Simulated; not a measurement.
Level of theory: DFT PBE, scalar-relativistic, plane waves, PAW. Settings: cutoff 420 eV, Γ-centred meshes spaced at most about 0.3 Å⁻¹, and about 0.25 Å⁻¹ or finer for metals (2π included), Gaussian smearing. No spin polarisation.

Temperature and zero-point effects are left out.

Problem. Order these relaxed structures of ZrPdSe4 by energy, lowest first, with the energy over the lowest of them.
A.

```cif
data_structure
_symmetry_space_group_name_H-M 'I422'
_symmetry_Int_Tables_number 97
_cell_length_a 6.1857
_cell_length_b 6.1857
_cell_length_c 6.3439
_cell_angle_alpha 90.000
_cell_angle_beta 90.000
_cell_angle_gamma 90.000
_cell_volume 242.74
loop_
_atom_site_label
_atom_site_type_symbol
_atom_site_symmetry_multiplicity
_atom_site_Wyckoff_symbol
_atom_site_fract_x
_atom_site_fract_y
_atom_site_fract_z
_atom_site_occupancy
Zr1 Zr 2 a 0.00000 0.00000 0.00000 1
Pd1 Pd 2 b 0.00000 0.00000 0.50000 1
Se1 Se 8 j 0.16666 0.66666 0.25000 1
```

B.

```cif
data_structure
_symmetry_space_group_name_H-M 'I4/mmm'
_symmetry_Int_Tables_number 139
_cell_length_a 7.6928
_cell_length_b 7.6928
_cell_length_c 5.1518
_cell_angle_alpha 90.000
_cell_angle_beta 90.000
_cell_angle_gamma 90.000
_cell_volume 304.88
loop_
_atom_site_label
_atom_site_type_symbol
_atom_site_symmetry_multiplicity
_atom_site_Wyckoff_symbol
_atom_site_fract_x
_atom_site_fract_y
_atom_site_fract_z
_atom_site_occupancy
Zr1 Zr 2 a 0.00000 0.00000 0.00000 1
Pd1 Pd 2 b 0.00000 0.00000 0.50000 1
Se1 Se 8 j 0.81354 0.50000 0.00000 1
```

C.

```cif
data_structure
_symmetry_space_group_name_H-M 'P-6m2'
_symmetry_Int_Tables_number 187
_cell_length_a 5.2675
_cell_length_b 5.2675
_cell_length_c 5.3505
_cell_angle_alpha 90.000
_cell_angle_beta 90.000
_cell_angle_gamma 120.000
_cell_volume 128.57
loop_
_atom_site_label
_atom_site_type_symbol
_atom_site_symmetry_multiplicity
_atom_site_Wyckoff_symbol
_atom_site_fract_x
_atom_site_fract_y
_atom_site_fract_z
_atom_site_occupancy
Zr1 Zr 1 a 0.00000 0.00000 0.00000 1
Pd1 Pd 1 e 0.66667 0.33333 0.00000 1
Se1 Se 1 c 0.33333 0.66667 0.00000 1
Se2 Se 3 k 0.16428 0.32856 0.50000 1
```

D.

```cif
data_structure
_symmetry_space_group_name_H-M 'F-43m'
_symmetry_Int_Tables_number 216
_cell_length_a 7.8690
_cell_length_b 7.8690
_cell_length_c 7.8690
_cell_angle_alpha 90.000
_cell_angle_beta 90.000
_cell_angle_gamma 90.000
_cell_volume 487.27
loop_
_atom_site_label
_atom_site_type_symbol
_atom_site_symmetry_multiplicity
_atom_site_Wyckoff_symbol
_atom_site_fract_x
_atom_site_fract_y
_atom_site_fract_z
_atom_site_occupancy
Zr1 Zr 4 d 0.25000 0.25000 0.75000 1
Pd1 Pd 4 a 0.00000 0.00000 0.00000 1
Se1 Se 16 e 0.12509 0.37491 0.12509 1
```

Solution. A (0 meV/atom), C (522 meV/atom), B (872 meV/atom), D (904 meV/atom). Forms: A I422; C P-6m2; B I4/mmm; D F-43m. Counting Se atoms around Pd and Zr (those within 1.25 times the shortest such distance or 1.15 times the sum of covalent radii; a plus sign parts nearer from farther groups; the shortest distance is added where it exceeds 1.18 times the sum of covalent radii): A has Zr 8, Pd 8; C has Zr 9, Pd 3+12; B has Zr 8+8 from 3.5 Å, Pd 4; D has Zr 12, Pd 12 from 3.3 Å. C holds Se–Se nets (shortest 2.60 Å) (bonds between like non-metal atoms; other contacts aren't counted). All come from invented guesses.

Cells relaxed within their symmetry can be saddle points. Some candidate types were left out of the draw beforehand, so a known form may be missing.
